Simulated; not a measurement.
Relativity along a family in space group F-43m

All-electron LAPW with PBE. Each compound is solved scalar-relativistically and non-relativistic at one fixed cell (conventional cell and sites; prototypes and MP cells are computed structures that needn't be known phases). Gaps are the smallest over the k mesh and a high-symmetry path, and those under 0.4 eV may close elsewhere:

MgS: a = 5.70 Å, b = 5.70 Å, c = 5.70 Å; Mg 4a (0.000 0.000 0.000), S 4d (0.250 0.250 0.750); 13×13×13 mesh, smearing 0.05 eV, zincblende type, relaxed by us
BaS: a = 7.03 Å, b = 7.03 Å, c = 7.03 Å; Ba 4a (0.000 0.000 0.000), S 4d (0.250 0.250 0.750); 9×9×9 mesh, smearing 0.08 eV, zincblende type, relaxed by us
PtS: a = 5.41 Å, b = 5.41 Å, c = 5.41 Å; Pt 4a (0.000 0.000 0.000), S 4d (0.250 0.250 0.750); 12×12×12 mesh, smearing 0.03 eV, zincblende type, relaxed by us

| compound | largest Z | P scalar (GPa) | P non-relativistic less P scalar (GPa) | gap scalar (eV) | gap non-relativistic (eV) |
| --- | --- | --- | --- | --- | --- |
| MgS | 16 | 0.0 | +0.06 | 3.37 | ? |
| BaS | 56 | 0.0 | +0.07 | 2.75 | 3.01 |
| PtS | 78 | 0.1 | ? | none | ? |

Q: Give the missing entry: row "PtS", column "gap non-relativistic (eV)".

A: none.

Q: What belongs in the row "MgS", column "gap non-relativistic (eV)"?

A: 3.45.

Q: What belongs in the row "PtS", column "P non-relativistic less P scalar (GPa)"?

A: +14.64.

Time and hardware: 6 timed runs behind this (inputs of 2 atoms) took 7.8 to 57 s of wall time each (median 24 s), on one thread of AMD EPYC 9R45 (Zen 5), where recorded. Some hosts were shared, and the program was a development build.
